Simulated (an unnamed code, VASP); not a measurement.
**Two plane-wave programs on TaS2**

```
S Ta
1.0
     3.23560    0.00000    0.00000
    -1.61780    2.80211    0.00000
     0.00000    0.00000   24.52000
S Ta
2 1
Direct
  0.66667 0.33333 0.30157
  0.66667 0.33333 0.43009
  0.33333 0.66667 0.36604
```

Alike in both runs: task single point; functional PBEsol; dispersion D4; k mesh 12 × 12 × 1; occupations gaussian, width 0.04 eV; no spin polarisation.

|  | VASP | unnamed code |
| --- | --- | --- |
| version | VASP 6.6.1 | unnamed code |
| potentials or method | VASP PAW PBE potentials, release 64 (S, Ta_pv) | scalar-relativistic, plane waves, PAW |
| plane-wave cutoff (eV) | 520 | 420 |
| valence electrons in the cell | 23 | 25 |

|  | VASP | unnamed code | unnamed code less VASP |
| --- | --- | --- | --- |
| gap on the k mesh at the Fermi level (eV) | none | none | - |
| rms of the force components (eV/Å) | 0.055 | 0.054 | -0.0007 |

A gap of «none» marks a metal or a gap that the smearing closes. The two sets of potentials don't hold the same shells in valence. The unnamed code warned: «pseudo_functional_mismatch».

Caveats: the PAW data sets were made with another functional, which shifts forces and pressure a little (VASP). The runs have no spin-orbit coupling, so splittings on Ta are missing.

Cost of the runs:

- unnamed code: 3 s of wall time on 2 threads of an AMD EPYC 9R45 (Zen 5), started by `dft run input.yaml --threads 2 --pin off --max-ram 5120MiB --backend cpu --events-out ev --progress --plain --runs-dir out`.

Each time is that of a single run on a shared host, so it is rough. A time includes anything else that the run computed. The unnamed code was a development build. These times show the scale of the cost.
